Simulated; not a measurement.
Input

```yaml
crystal:
  lattice:
    - [0.0, 2.0229622709, 2.0229622709]
    - [2.0229622709, 0.0, 2.0229622709]
    - [2.0229622709, 2.0229622709, 0.0]
  atoms:
    - { symbol: Au, position: [0.0, 0.0, 0.0] }
hamiltonian:
  xc: lda
  pseudopotentials:
    kind: paw
    paw:
      Au: "pseudopotentials/Au.paw"
basis:
  ecutwfc: 420
  fft_grid_basis: typed
kpoints:
  mp_grid: { grid: [13, 13, 13], shift: [0, 0, 0] }
magnetization:
  spin_polarized: false
scf:
  occupations: { method: cold, width: 0.3 }
  lower_state_search: "off"
output:
  stress: true
```

and its output:

```
Warning: the record states the generating functional pbe (its physics header spells it `PBE`), which answers neither for hamiltonian.xc's functional nor for the lda family's — results may be inconsistent (PPs are generated against a specific XC)
Engine: dft, aarch64-unknown-linux-gnu
Pseudopotentials: kind: paw
Pseudopotential: Au, paw, valence charge 19, recommended cutoff 420 eV (normal) 
Functional definition: SPW92
  exchange = slater_x
  correlation = pw_c
Crystal: 1 atoms, lattice volume = 16.557 Å³
Basis set: ecut = 420 eV, 331 PW (Γ)
Bands: 14, of which v1, the nominal top of the filled ones, is band 10 counted from 1 (9 counted from 0)
Symmetry: 48 space group operations
Space group: Fm-3m (ITA 225), of the structure as read, at distance tolerance 2.5e-5 Å
k-points: 84 of 2197
Non-local potential: Au, projectors of the file, l = 0: 3, l = 1: 2, l = 2: 2, l = 3: 1
PAW form: soft (Blöchl's): semilocal exchange-correlation on the pseudo side does not see the compensation charge
PAW frozen core: Au, regenerated for the run's functional, and the local potential with it (the file was generated under x = pbe(κ = 0.804, μ = 0.2195149727645171), c = pbe(β = 0.06672455060314922))
PAW one-centre angular grid: Au, 590 points (default); XC on 64 Gauss nodes
Initial density: superposition of atomic densities (neutral atoms: chi_scale 0, normalization atom), corrected by the library's trained network
Initial wavefunctions: pseudopotential atomic-orbital guess
Functional: x = slater, c = lda
SCF iter   1: F=—  HF=-12864.960816 eV  |F-HF|=—  |Δ(HF+E_count)|=         —  Δρ=8.19e-3  dr2=7.13e-3  ethr=1.77e-3  ⟨swp⟩=4.1  Hψ=5493  notcnv=0
SCF iter   2: F=—  HF=-12864.959011 eV  |F-HF|=—  |Δ(HF+E_count)|=   1.80e-3  S|Δr|=    0.00e0  Δρ=4.00e-3  dr2=1.46e-3  ethr=3.75e-5  ⟨swp⟩=1.0  Hψ=1848  notcnv=0
SCF iter   3: F=—  HF=-12864.958498 eV  |F-HF|=—  |Δ(HF+E_count)|=   5.14e-4  S|Δr|=    0.00e0  Δρ=3.37e-4  dr2=5.43e-6  ethr=7.70e-6  ⟨swp⟩=2.4  Hψ=1556  notcnv=0
SCF iter   4: F=—  HF=-12864.958502 eV  |F-HF|=—  |Δ(HF+E_count)|=   4.72e-6  S|Δr|=    0.00e0  Δρ=3.77e-5  dr2=1.53e-7  ethr=2.86e-8  ⟨swp⟩=2.0  Hψ=1687  notcnv=0
SCF iter   5: F=-12864.958503 eV  HF=-12864.958503 eV  |F-HF|=4.00e-11  |Δ(HF+E_count)|=   1.02e-7  S|Δr|=    0.00e0  Δρ=2.76e-6  dr2=2.05e-10  ethr=5.26e-10  ⟨swp⟩=4.0  Hψ=3876  notcnv=0
SCF 1 converged in 5 iterations: F = -12864.958503 eV  dr2 = 2.05e-10
SCF converged after 5 iterations
Stability not checked: this state was not tested for a lower state beside it, because cold or Methfessel-Paxton smearing, or corrected tetrahedra, fill the levels in a way that the test cannot read (fill_not_monotonic; see scf.lower_state_search)
Free energy (F): -12864.958503 eV
Harris-Foulkes:  -12864.958503 eV  (|F-HF|=4.00e-11)
Internal energy: -12864.957346 eV  (E = F + TS)
E sigma→0 (E₀):  -12864.958117 eV
Entropy (-TS):   -0.001157 eV (-1.157 meV/atom)
Fermi energy:    21.145015 eV
--- Per-component energies (eV) ---
  E_band       = -201.450763
  E_kinetic    = 605.555434
  E_local      = -1667.197936  (includes V_loc(G=0)·N_el)
  E_nonlocal   = 81.308131
  E_hartree    = 710.653812
  E_xc         = -227.047420
  E_vxc        = -275.453727  (∫ρ·V_xc dr)
  E_paw        = -9423.399431  (= ΣΔE_a)
  E_vpaw       = -366.971625  (= ΣTr[D̂ρ^β])
  E_aug_tail   = 0.001366  (compensation charges beyond the density's cutoff)
  E_ewald      = -2945.354020
  E_core_change = 0.522718  (= ΣΔE_core)
  E_smearing   = -0.001157  (= −TS)
  E_closure    = 0.000000  (closes the sum)
  Σ components = -12864.958503   (vs F -12864.958503, Δ=0.00e0)
--- Stress (GPa, compression-positive) ---
       -0.021183       0.000000       0.000000
        0.000000      -0.021183      -0.000000
        0.000000       0.000000      -0.021183
  P = ⅓ Tr σ = -0.0212 GPa (-0.212 kbar)
```

Launched by

```sh
dft run input.yaml --threads 2 --pin off --max-ram 5120MiB --backend cpu --events-out ev --progress --plain --runs-dir out
```

On 2 threads of Arm Neoverse V1 (shared host) this took about 0.72 s of wall time and 1.2 s of CPU time, with 0.26 GiB at the peak.
